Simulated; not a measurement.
Free-standing sheet of LaSI:

```
La S I
1.0
     4.23914    0.00000    0.00000
    -2.11957    3.67120    0.00000
     0.00000    0.00000   32.00000
La S I
1 1 1
Direct
  0.00000 0.00000 0.51029
  0.33333 0.66667 0.55130
  0.33333 0.66667 0.43841
```

Theory: DFT PBE+D3(BJ), scalar-relativistic, plane waves, PAW. Plane waves to 420 eV, a k mesh through Γ of 6×6×1 on the computed 3-atom cell and Gaussian smearing (0.02 eV); no spin polarisation. The sheet is isolated along c (Coulomb cut-off).

Without a field its gap is 2.61 eV.

**Question.** An external electric field is applied along +c with the atoms held. How do the gap, the energy and the largest force respond?

**Answer.** 
```csv
field (V/Å),gap,ΔE (meV/cell),largest force (eV/Å)
-0.20,2.62 eV,-17.6,0.097
+0.10,2.60 eV,2.0,0.049
+0.20,2.60 eV,-0.6,0.097
+0.35,2.59 eV,-13.1,0.171
```

All gaps are read on the mesh alone.

Spin-orbit coupling is left out, which matters for the bands of heavy elements. Empty f levels come out too low without a Hubbard U and can form the conduction band's edge or flat bands above it. The sheet is a generated trial structure of the 1H type, which may not exist.

The energies follow ΔE = −p·F − ½·α·F² with |p| = 0.043 e·Å and α = 0.457 e·Å²/V a cell (6.6 Å³ as a polarisability volume), for clamped atoms.

Wall time of the runs with 3 atoms in the input: PBE+D3(BJ) cell relaxation, 12 s; PBE+D3(BJ) single point (4 runs), 13 s each. They ran on 2 threads of Arm Neoverse V1. Launch command: `dft run input.yaml --threads 2 --pin off --max-ram 5632MiB --backend cpu --events-out ev --progress --plain --runs-dir out`. This isn't a like-for-like benchmark. The hosts were shared with other jobs. The program was a development build.
